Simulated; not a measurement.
# ThSeO (PbFCl type): the equilibrium volume, part 3 of 3

At what volume is ThSeO (PbFCl type) free of pressure?

DFT PBE, scalar-relativistic, plane waves, PAW. The steps go on from the part before.

## (7) The same volume on a finer mesh, shape and atoms relaxed

Input file input.yaml:

```yaml
crystal:
  lattice:
    - [4.0403223912, 0.0, 0.0]
    - [0.0, 4.0403223912, 0.0]
    - [0.0, 0.0, 7.1006974547]
  atoms:
    - { symbol: Th, position: [0.5, 0.0, 0.1873994255] }
    - { symbol: Th, position: [0.0, 0.5, 0.8126005745] }
    - { symbol: O, position: [0.0, 0.0, 0.0] }
    - { symbol: O, position: [0.5, 0.5, 0.0] }
    - { symbol: Se, position: [0.5, 0.0, 0.6362473732] }
    - { symbol: Se, position: [0.0, 0.5, 0.3637526268] }
basis:
  ecutwfc: 420
  ecutrho_ratio: 4
kpoints:
  mp_grid: { grid: [6, 6, 4] }
hamiltonian:
  xc: pbe
scf:
  occupations: { method: gaussian, width: 0.05 }
output:
  forces: true
  stress: true
  eigenvalues: true
relax:
  f_tol: 0.01
  max_steps: 40
  cell: { stress_tol: 0.1, fix: [volume] }
```

Command:

```bash
$ dft run input.yaml --threads 8 --pin off --max-ram 12288MiB --backend cpu --events-out ev --progress --plain --runs-dir out
```

Output (excerpt; [...] marks lines left out):

```text
Warning: RAYON_NUM_THREADS=8 ignored (pool sized by the plan → 8); use --threads N
[...]
Pseudopotentials: kind: paw
Pseudopotential: Th, paw, valence charge 12, recommended cutoff 420 eV (normal), Th.paw
Pseudopotential: O, paw, valence charge 6, recommended cutoff 420 eV (normal), O.paw
Pseudopotential: Se, paw, valence charge 16, recommended cutoff 420 eV (normal), Se.paw
Functional definition: PBE
[...]
Crystal: 6 atoms, lattice volume = 115.913 Å³
[...]
  cell:  # Å, volume = 115.9132 Å³
    - [4.0403223912, 0.0, 0.0]
    - [0.0, 4.0403223912, 0.0]
    - [0.0, 0.0, 7.1006974547]
  atoms:
    - { symbol: Th, position: [0.5, 0.0, 0.18739942549999997] }
    - { symbol: Th, position: [0.0, 0.5, 0.8126005744999999] }
    - { symbol: O, position: [0.0, 0.0, 0.0] }
    - { symbol: O, position: [0.5, 0.5, 0.0] }
    - { symbol: Se, position: [0.5, 0.0, 0.6362473731999999] }
    - { symbol: Se, position: [0.0, 0.5, 0.3637526267999999] }
```

Run time: 3.4 s. Hardware: 8 threads of Arm Neoverse V1, shared host; peak memory 0.66 GiB.

Relaxation path:

```csv
step,energy from step 1 (meV/atom),largest force component (eV/Å),pressure (GPa),volume (Å³/atom)
1,0.0,0.009,-0.07,19.319
2,0.0,0.009,-0.07,19.319
```

Step 1 is the start. Step 2 repeats the geometry before it on a plane-wave basis chosen anew for the final cell, which leaves the energy as it was.

Read off: volume 19.319 Å³/atom, pressure -0.07 GPa, gap on the mesh 0.79 eV.

## (8) Next volume: 19.242 Å³/atom, shape and atoms relaxed

input.yaml, as its differences from that of step 7:

```diff
@@ -2,5 +2,5 @@
   lattice:
-    - [4.0403223912, 0.0, 0.0]
-    - [0.0, 4.0403223912, 0.0]
-    - [0.0, 0.0, 7.1006974547]
+    - [4.0349280959, 0.0, 0.0]
+    - [0.0, 4.0349280959, 0.0]
+    - [0.0, 0.0, 7.0912172065]
   atoms:
```

Command:

```bash
$ dft run input.yaml --threads 8 --pin off --max-ram 12288MiB --backend cpu --events-out ev --progress --plain --runs-dir out
```

Output (excerpt; [...] marks lines left out):

```text
Warning: RAYON_NUM_THREADS=8 ignored (pool sized by the plan → 8); use --threads N
[...]
[... 5 set-up lines as earlier in the session ...]
[...]
Crystal: 6 atoms, lattice volume = 115.450 Å³
[...]
    - [0.0, 4.034888610768626, 0.0]
    - [0.0, 0.0, 7.091355995467936]
  atoms:
    - { symbol: Th, position: [0.5, -1.456648449345032e-38, 0.18769359932170224] }
    - { symbol: Th, position: [-1.2430066767744274e-37, 0.5, 0.8123064006782976] }
    - { symbol: O, position: [-1.2430066767744274e-37, 2.0393078290830448e-38, -1.0863748145364249e-34] }
    - { symbol: O, position: [0.5, 0.5, 0.0] }
    - { symbol: Se, position: [0.5, 2.0393078290830448e-38, 0.6361244989232006] }
    - { symbol: Se, position: [2.4860133535488545e-37, 0.5, 0.36387550107679933] }
```

Run time: 6.5 s. Hardware: 8 threads of Arm Neoverse V1, shared host; peak memory 0.67 GiB.

The steps of the relaxation:

| step | energy from step 1 (meV/atom) | largest force component (eV/Å) | pressure (GPa) | volume (Å³/atom) |
| --- | --- | --- | --- | --- |
| 1 | 0.0 | 0.043 | 0.47 | 19.242 |
| 2 | 0.1 | 0.100 | 0.31 | 19.242 |
| 3 | 0.0 | 0.003 | 0.41 | 19.242 |
| 4 | 0.0 | 0.003 | 0.41 | 19.242 |

Step 1 is the start. Step 2 was tried and not accepted. Step 4 repeats the geometry before it on a plane-wave basis chosen anew for the final cell, which leaves the energy as it was. The run keeps the 16 symmetry operations that it found, so it can't reach a distortion that breaks them.

In short: volume 19.242 Å³/atom, pressure 0.41 GPa, gap on the mesh 0.78 eV.

## (9) Stepping to 19.307 Å³/atom, shape and atoms relaxed

Input file input.yaml:

```yaml
crystal:
  lattice:
    - [4.0394892517, 0.0, 0.0]
    - [0.0, 4.0394892517, 0.0]
    - [0.0, 0.0, 7.0994416667]
  atoms:
    - { symbol: Th, position: [0.5, 0.0, 0.1876935993] }
    - { symbol: Th, position: [0.0, 0.5, 0.8123064007] }
    - { symbol: O, position: [0.0, 0.0, 0.0] }
    - { symbol: O, position: [0.5, 0.5, 0.0] }
    - { symbol: Se, position: [0.5, 0.0, 0.6361244989] }
    - { symbol: Se, position: [0.0, 0.5, 0.3638755011] }
basis:
  ecutwfc: 420
  ecutrho_ratio: 4
kpoints:
  mp_grid: { grid: [6, 6, 4] }
hamiltonian:
  xc: pbe
scf:
  occupations: { method: gaussian, width: 0.05 }
output:
  forces: true
  stress: true
  eigenvalues: true
relax:
  f_tol: 0.01
  max_steps: 40
  cell: { stress_tol: 0.1, fix: [volume] }
```

Command:

```bash
$ dft run input.yaml --threads 8 --pin off --max-ram 12288MiB --backend cpu --events-out ev --progress --plain --runs-dir out
```

Output (excerpt; [...] marks lines left out):

```text
Warning: RAYON_NUM_THREADS=8 ignored (pool sized by the plan → 8); use --threads N
[...]
[... 5 set-up lines as earlier in the session ...]
[...]
Crystal: 6 atoms, lattice volume = 115.845 Å³
[...]
    - [-5.609648381796704e-34, -7.01206047724588e-35, 7.103087774036609]
  atoms:
    - { symbol: Th, position: [0.5, -1.589252026995507e-35, 0.18746278500814384] }
    - { symbol: Th, position: [-3.277832305678235e-35, 0.5, 0.8125372149918562] }
    - { symbol: O, position: [-2.9798475506165743e-36, 7.946260134977531e-36, 4.8830232892221546e-34] }
    - { symbol: O, position: [0.5, 0.5, -1.627674429740718e-34] }
    - { symbol: Se, position: [0.5, 7.946260134977524e-36, 0.6364396912559204] }
    - { symbol: Se, position: [2.6818627955549154e-35, 0.5, 0.3635603087440797] }
```

Wall time 6.5 s (8 threads of Arm Neoverse V1, shared host); peak memory 0.67 GiB.

How the relaxation went:

| step | energy from step 1 (meV/atom) | largest force component (eV/Å) | pressure (GPa) | volume (Å³/atom) |
| --- | --- | --- | --- | --- |
| 1 | 0.0 | 0.030 | -0.05 | 19.307 |
| 2 | 0.0 | 0.062 | 0.09 | 19.307 |
| 3 | 0.0 | 0.005 | 0.01 | 19.307 |
| 4 | 0.0 | 0.005 | 0.01 | 19.307 |

Step 1 is the start. Step 2 was tried and not accepted. Step 4 repeats the geometry before it on a plane-wave basis chosen anew for the final cell, which leaves the energy as it was. The run keeps the 16 symmetry operations that it found, so it can't reach a distortion that breaks them.

Result: volume 19.307 Å³/atom, pressure 0.01 GPa, gap on the mesh 0.79 eV.

## (10) The volume search in one table

```
step  level   mesh       relaxed  volume (Å³/atom)  pressure (GPa)
   2    PBE  4×4×4       nothing            20.964          -10.46
   3    PBE  4×4×4  shape, atoms            20.964           -5.86
   4    PBE  4×4×4  shape, atoms            20.145           -4.16
   5    PBE  4×4×4  shape, atoms            19.138            1.05
   6    PBE  4×4×4  shape, atoms            19.319           -0.05
   7    PBE  6×6×4  shape, atoms            19.319           -0.07
   8    PBE  6×6×4  shape, atoms            19.242            0.41
   9    PBE  6×6×4  shape, atoms            19.307            0.01
```

How the cell compares, before and after:

| cell as typed | before | after | change |
| --- | --- | --- | --- |
| a (Å) | 4.148 | 4.038 | -2.6 % |
| b (Å) | 4.148 | 4.038 | -2.6 % |
| c (Å) | 7.312 | 7.103 | -2.9 % |
| volume (Å³/atom) | 20.964 | 19.307 | -7.9 % |
| shortest distance (Å) | 2.562 | 2.419 | -5.6 % |
| space group | P4/nmm | P4/nmm | same |

## (11) Results

This closing draws on all 3 parts. Changes of volume or cell count from the first structure of part 1.

| quantity | value |
| --- | --- |
| volume | 19.307 Å³/atom |
| pressure | 0.01 GPa |
| conventional cell | a = 4.038 Å, b = 4.038 Å, c = 7.103 Å, α = 90.00°, β = 90.00°, γ = 90.00° |
| gap on the mesh | 0.79 eV |

From the first run shown, the volume went from 20.96 to 19.31 Å³/atom (-7.9 %) in 8 runs, where the pressure is zero within 0.01 GPa. Relaxing shape and atoms at fixed volume gained 105 meV/atom in step 3. Spin–orbit coupling is left out, though the cell holds Th; in elements this heavy it can shift levels and gaps by tenths of an eV.

The gaps are Kohn-Sham values of a semilocal functional, not quasiparticle or optical gaps. Such gaps usually fall short of the measured ones.
